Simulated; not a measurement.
**CaCl2: from a first guess to the relaxed fluorite type**

First guess:

```yaml
crystal:
  lattice:
    - [0.00000, 3.16211, 3.16211]
    - [3.16211, 0.00000, 3.16211]
    - [3.16211, 3.16211, 0.00000]
  atoms:
    - { symbol: Ca, position: [0.00000, 0.00000, 0.00000] }
    - { symbol: Cl, position: [0.25000, 0.25000, 0.25000] }
    - { symbol: Cl, position: [0.75000, 0.75000, 0.75000] }
```

The calculation used DFT, PBE, PAW with the program's default frozen-core files, scalar-relativistic.

Cell and atoms relax within the symmetry of the start on a 11×11×11 k mesh with 0.05 eV Fermi–Dirac smearing.

The start is built from a prototype, known or not as a phase of this compound; the cutoff is 420 eV.

(1) What is the pressure of the first guess?

(2) What does it relax to?

(3) How much energy does the relaxation release?

Results:

(1) 11.49 GPa.

(2) a = 6.746 Å, b = 6.746 Å, c = 6.746 Å, α = 90.00°, β = 90.00°, γ = 90.00° (conventional cell), 25.58 Å³ per atom:
Space group Fm-3m (No. 225). a = 6.746 Å, b = 6.746 Å, c = 6.746 Å, α = 90.00°, β = 90.00°, γ = 90.00°
```json
{"atom": "Ca", "site": "4a", "symmetry": "m-3m", "x": "0.0000", "y": "0.0000", "z": "0.0000"}
{"atom": "Cl", "site": "8c", "symmetry": "-43m", "x": "0.2500", "y": "0.7500", "z": "0.7500"}
```

(3) 136 meV/atom.

Cost: the run behind this (3 atoms in its input) took 16 s (wall time) on one thread (processor not recorded). The program was a development build.
